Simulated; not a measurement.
## How the functional changes ThN (rocksalt start)

The compound was started in one structure type and brought to zero pressure at each level (plane-wave PAW code unnamed, Gaussian smearing of 0.05 eV, scalar-relativistic unless SOC, spin–orbit coupling, is named).

Whether the compound forms in this structure isn't claimed.

The cell at PBE (neighbours within 15 % of each site's shortest distance, so a longer bond may be listed from one end only): It takes space group Fm-3m (No. 225, cubic). Conventional cell: a = 5.173 Å, b = 5.173 Å, c = 5.173 Å, α = 90.00°, β = 90.00°, γ = 90.00°. Around Th (site symmetry m-3m) lie 6 N at 2.59 Å. Around N (site symmetry m-3m) lie 6 Th at 2.59 Å.

| level | cutoff (eV) | k-mesh | final group | a (Å) | V (Å³/atom) | gap (eV) | B0 (GPa) | E_f (eV/atom) |
| --- | --- | --- | --- | --- | --- | --- | --- | --- |
| PBE | 420 | 12×12×12 | Fm-3m | 5.173 | 17.30 | metal | 178 | -1.54 |
| r²SCAN | 500 | 12×12×12 | Fm-3m | 5.169 | 17.27 | metal | 186 | -1.72 |

Volumes against PBE: r²SCAN −0.2 %. The formation energy spans 0.18 eV/atom over the functionals (r²SCAN lowest, PBE highest); the spread holds the functional's effect on the elements as well as on the compound.

The heavy elements are treated without spin–orbit coupling. The PAW datasets were made for PBE. E_f is the formation energy from the elements run alike, at 0 K, without zero-point energy or any correction for the binding of gas molecules; it is good to about 0.01 eV/atom as a calculation.

All runs used the PAW datasets of the set soft_2.

Wall-clock times with 2 atoms in the input, where recorded: PBE single point (8 runs), 1.7 to 12 s each; r2SCAN single point (6 runs), 4.8 to 22 s each. They ran on 2 threads (processor not recorded). Launch command of the longest: `dft run input.yaml --threads 2 --pin off --max-ram 2662MiB --backend cpu --events-out ev --progress --plain --runs-dir out`. The times give a sense of scale, and aren't a controlled comparison. The program was a development build.
